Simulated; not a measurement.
Input

```yaml
crystal:
  lattice:
    - [0.0, 2.7608283082, 2.7608283082]
    - [2.7608283082, 0.0, 2.7608283082]
    - [2.7608283082, 2.7608283082, 0.0]
  atoms:
    - { symbol: Mo, position: [0.125, 0.125, 0.125] }
    - { symbol: Mo, position: [0.875, 0.875, 0.875] }
hamiltonian:
  xc: revpbe
  pseudopotentials:
    kind: paw
    paw:
      Mo: "pseudopotentials/Mo.paw"
basis:
  ecutwfc: 420
  fft_grid_basis: typed
kpoints:
  mp_grid: { grid: [10, 10, 10], shift: [0, 0, 0] }
magnetization:
  spin_polarized: false
scf:
  occupations: { method: fermi_dirac, width: 0.1 }
relax:
  max_steps: 60
  f_tol: 0.01
  cell: {}
```

Terminal output

```
Engine: dft, x86_64-unknown-linux-gnu
Pseudopotentials: kind: paw
Pseudopotential: Mo, paw, valence charge 14, recommended cutoff 420 eV (normal) 
Functional definition: revPBE
  parameter kappa = 1.245
  parameter beta = 0.06672455060314922
  exchange = pbe_x(kappa = kappa, mu = beta*pi^2/3)
  correlation = pbe_c(beta = beta)
Crystal: 2 atoms, lattice volume = 42.087 Å³
Basis set: ecut = 420 eV, 869 PW (Γ), exchange–correlation on 54×54×54 points (8 copies of the dense FFT grid, shifted against one another)
Bands: 18, of which v1, the nominal top of the filled ones, is band 14 counted from 1 (13 counted from 0)
Symmetry: 48 space group operations
Space group: Fd-3m (ITA 227), of the structure as read, at distance tolerance 3.5e-5 Å
k-points: 47 of 1000
Non-local potential: Mo, projectors of the file, l = 0: 3, l = 1: 2, l = 2: 2, l = 3: 1
PAW form: soft (Blöchl's): semilocal exchange-correlation on the pseudo side does not see the compensation charge
PAW frozen core: Mo, regenerated for the run's functional, and the local potential with it (the file was generated under x = pbe(κ = 0.804, μ = 0.2195149727645171), c = pbe(β = 0.06672455060314922))
PAW one-centre angular grid: Mo, 590 points (default); XC on 64 Gauss nodes
Initial density: superposition of atomic densities (neutral atoms: chi_scale 0, normalization atom), corrected by the library's trained network
Initial wavefunctions: pseudopotential atomic-orbital guess
Functional: x = revpbe(κ = 1.245, μ = 0.2195149727645171), c = pbe(β = 0.06672455060314922)
SCF iter   1: F=—  HF=-9917.498522 eV  |F-HF|=—  |Δ(HF+E_count)|=         —  Δρ=6.84e-3  dr2=6.22e-3  ethr=1.77e-3  ⟨swp⟩=5.0  Hψ=3925  notcnv=0
SCF iter   2: F=—  HF=-9917.500746 eV  |F-HF|=—  |Δ(HF+E_count)|=   2.22e-3  Δρ=3.96e-3  dr2=2.35e-3  ethr=2.22e-5  ⟨swp⟩=1.5  Hψ=1282  notcnv=0
SCF iter   3: F=—  HF=-9917.501641 eV  |F-HF|=—  |Δ(HF+E_count)|=   8.95e-4  Δρ=3.27e-4  dr2=3.18e-5  ethr=8.39e-6  ⟨swp⟩=2.3  Hψ=1231  notcnv=0
SCF iter   4: F=—  HF=-9917.501665 eV  |F-HF|=—  |Δ(HF+E_count)|=   2.40e-5  Δρ=6.07e-5  dr2=1.36e-6  ethr=1.14e-7  ⟨swp⟩=2.5  Hψ=1332  notcnv=0
SCF iter   5: F=—  HF=-9917.501666 eV  |F-HF|=—  |Δ(HF+E_count)|=   4.48e-7  Δρ=2.63e-5  dr2=3.00e-7  ethr=4.87e-9  ⟨swp⟩=2.3  Hψ=1030  notcnv=0
SCF iter   6: F=-9917.501666 eV  HF=-9917.501666 eV  |F-HF|=9.43e-9  |Δ(HF+E_count)|=   9.32e-8  Δρ=4.27e-6  dr2=7.02e-9  ethr=3.57e-10  ⟨swp⟩=4.0  Hψ=2685  notcnv=0
SCF 1 converged in 6 iterations: F = -9917.501666 eV  dr2 = 7.02e-9
relax step   1: F+E_penalty+E_count = -9917.50166598 eV  Δ(F+E_penalty+E_count) = +0.000e0 eV  max|allowed force component| = 5.551e-17 eV/Å  Δτ_max = 0.0000 Å  P = +13.080 GPa  Ω = 42.087 Å³  (6 SCF iters, dr2 threshold 1.00e-7 eV, accepted)
...
iter 1 solved again at ethr=1.55e-7 eV; its pass at ethr=3.10e-3 eV (dr2=4.35e-5 eV) is discarded
SCF iter   1: F=—  HF=-9917.674807 eV  |F-HF|=—  |Δ(HF+E_count)|=         —  Δρ=2.57e-4  dr2=2.74e-6  ethr=1.55e-7  ⟨swp⟩=3.0  Hψ=5842  notcnv=0
SCF iter   2: F=—  HF=-9917.674919 eV  |F-HF|=—  |Δ(HF+E_count)|=   1.13e-4  Δρ=1.33e-4  dr2=7.18e-7  ethr=9.79e-9  ⟨swp⟩=1.5  Hψ=1130  notcnv=0
SCF iter   3: F=—  HF=-9917.674958 eV  |F-HF|=—  |Δ(HF+E_count)|=   3.89e-5  Δρ=4.02e-6  dr2=1.86e-9  ethr=2.56e-9  ⟨swp⟩=2.9  Hψ=1511  notcnv=0
SCF iter   4: F=—  HF=-9917.674958 eV  |F-HF|=—  |Δ(HF+E_count)|=   2.00e-9  Δρ=7.15e-7  dr2=1.77e-10  ethr=6.64e-12  ⟨swp⟩=2.0  Hψ=1130  notcnv=0
iter 5 did not close the SCF: its close was put off for the readings that it lacked (scf_convergence_deferred on its scf_iter line)
SCF iter   5: F=-9917.674958 eV  HF=-9917.674958 eV  |F-HF|=3.64e-12  |Δ(HF+E_count)|=  2.18e-11  Δρ=1.09e-7  dr2=9.62e-12  ethr=1.00e-12  ⟨swp⟩=2.0  Hψ=1023  notcnv=0
SCF iter   6: F=-9917.674958 eV  HF=-9917.674958 eV  |F-HF|=0.00e0  |Δ(HF+E_count)|=    0.00e0  Δρ=3.66e-8  dr2=9.46e-13  ethr=1.00e-12  ⟨swp⟩=4.0  Hψ=3333  notcnv=0
SCF 5 converged in 6 iterations: F = -9917.674958 eV  dr2 = 9.46e-13
relax step   5: F+E_penalty+E_count = -9917.67495833 eV  Δ(F+E_penalty+E_count) = -9.646e-4 eV  max|allowed force component| = 3.886e-16 eV/Å  Δτ_max = 0.0000 Å  P = -0.002 GPa  Ω = 46.731 Å³  stress off target by 1.63e-3 GPa  SCF on the basis re-selected at this cell (its energy is not comparable with the rows above)  (6 SCF iters)
basis re-selected at this cell: Δ(F+E_penalty+E_count) = -9.646e-4 eV, ΔP = -0.007 GPa vs the last step (what re-selecting the basis moved, of the pressure what is left beyond the Pulay correction that the steps carried, after the strain that the cell walked since its last selection, with what the two solves' SCF thresholds leave and, on support functions, any second-order correction that the steps lacked; it is no measure of the basis error at this ecutwfc). The dense FFT grid was sized anew with the basis: this SCF ran on 30×30×30 points, the steps before it on 27×27×27, so part of this shift can come from that change (see relax.cell in the input reference). This SCF's stress stands 1.63e-3 GPa from its target on what of the cell is left free (relax.cell.stress_tol is 5.00e-2 GPa) and its largest allowed force component is 3.89e-16 eV/Å (relax.f_tol is 1.00e-2 eV/Å): within both
SCF converged after 6 iterations
Free energy (F): -9917.674958 eV
Harris-Foulkes:  -9917.674958 eV  (|F-HF|=0.00e0)
Internal energy: -9917.580408 eV  (E = F + TS)
E sigma→0 (E₀):  -9917.627683 eV
Entropy (-TS):   -0.094550 eV (-47.275 meV/atom)
Fermi energy:    12.457090 eV
--- Per-component energies (eV) ---
  E_band       = -323.183491
  E_kinetic    = 883.084471
  E_local      = -2556.586403  (includes V_loc(G=0)·N_el)
  E_nonlocal   = 293.124058
  E_hartree    = 900.515423
  E_xc         = -363.594117
  E_vxc        = -452.912007  (∫ρ·V_xc dr)
  E_paw        = -6414.999063  (= ΣΔE_a)
  E_vpaw       = -290.924572  (= ΣTr[D̂ρ^β])
  E_aug_tail   = 0.000089  (compensation charges beyond the density's cutoff)
  E_ewald      = -2658.993690
  E_core_change = -0.131176  (= ΣΔE_core)
  E_smearing   = -0.094550  (= −TS)
  E_closure    = -0.000000  (closes the sum)
  Σ components = -9917.674958   (vs F -9917.674958, Δ=0.00e0)
--- Forces (eV/Å), atoms counted from 1 ---
  atom   1  Mo    -0.00000000    -0.00000000    -0.00000000
  atom   2  Mo     0.00000000     0.00000000     0.00000000
  max |Σ_I F_I| component: 5.55e-17 eV/Å
--- Stress (GPa, compression-positive) ---
       -0.001629       0.000000       0.000000
        0.000000      -0.001629      -0.000000
        0.000000      -0.000000      -0.001629
  P = ⅓ Tr σ = -0.0016 GPa (-0.016 kbar)
--- Relaxed structure (4 steps of the walk, 4 accepted, 1 SCFs on fresh bases) ---
  F+E_penalty+E_count = -9917.67495833 eV   max|allowed force component| = 3.886e-16 eV/Å   (the final SCF, on the basis selected at the relaxed cell)
  cell:  # Å, volume = 46.7309 Å³
    - [3.668667863684825e-33, 2.8588492987274057, 2.8588492987274057]
    - [2.8588492987274057, 9.171669659212061e-33, 2.8588492987274057]
    - [2.8588492987274057, 2.8588492987274057, 3.464852982369001e-33]
  atoms:
    - { symbol: Mo, position: [0.125, 0.125, 0.125] }
    - { symbol: Mo, position: [0.8749999999999999, 0.8749999999999999, 0.8749999999999999] }
```

Launched by

```sh
dft run input.yaml --threads 2 --pin off --max-ram 5120MiB --backend cpu --events-out ev --progress --plain --runs-dir out
```

On 2 threads of Intel(R) Xeon(R) Platinum 8488C (Sapphire Rapids) (shared host) this took about 5.5 s of wall time and 10 s of CPU time.
